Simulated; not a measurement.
Computed with DFT PBE, scalar-relativistic, plane waves, PAW. Settings: cutoff 420 eV, Γ-centred meshes spaced at most about 0.3 Å⁻¹, and about 0.25 Å⁻¹ or finer for metals (2π included), Gaussian smearing. No spin polarisation.

Each guess is relaxed in cell and atoms at zero pressure, on a coarse mesh first where it starts far from rest and then on a converged one. The steps can't lower the symmetry of the start, but it can rise. Energies are static (0 K, no zero-point motion).

Two unrelaxed guesses for CsH3:

Guess 1.

```xyz
4
Lattice="4.3363 0.0000 0.0000 0.0000 4.3363 0.0000 0.0000 0.0000 4.3363" Properties=species:S:1:pos:R:3 pbc="T T T"
Cs    2.1681    2.1681    2.1681
H     0.0000    2.1681    2.1681
H     2.1681    0.0000    2.1681
H     2.1681    2.1681    0.0000
```

Guess 2.

```xyz
8
Lattice="6.3086 -3.6423 0.0000 6.3086 3.6423 0.0000 -4.2057 0.0000 5.9478" Properties=species:S:1:pos:R:3 pbc="T T T"
Cs    3.0791   -1.8211    0.1063
Cs    0.9762    1.8211    3.0802
H     5.2571   -1.1805    1.4869
H     1.5480   -0.3203    1.4869
H     8.9663   -0.3203    1.4869
H     3.1543    1.1805    4.4608
H     6.8634    0.3203    4.4608
H    -0.5548    0.3203    4.4608
```

Problem. Which guess leads to the lower structure, and by how much?

Solution. Both fall into one structure. Guess 1: Pm-3m at 20.4 Å³/atom → Pm-3m (ReO3 type) at 32.0 Å³/atom; Guess 2: Cc at 34.2 Å³/atom → Pm-3m (ReO3 type) at 32.0 Å³/atom. Conventional cell: a = 5.037 Å. Cs has 6 H at 2.52 Å; around H lie 2 Cs at 2.52 Å.

```
CELL_PARAMETERS angstrom
5.03723 0.00000 0.00000
0.00000 5.03723 0.00000
0.00000 0.00000 5.03723
ATOMIC_POSITIONS crystal
Cs 0.50000 0.50000 0.50000
H 0.00000 0.50000 0.50000
H 0.50000 0.00000 0.50000
H 0.50000 0.50000 0.00000
```

Ends held by symmetry can be saddle points. This end isn't the lowest form computed: that has space group Cm (No. 8) and lies 1.32 eV/atom below it. Even the lowest of the cells shown lies +1.26 eV/atom against the elements. Some types were kept out of the candidates beforehand, so the set may lack a known form.
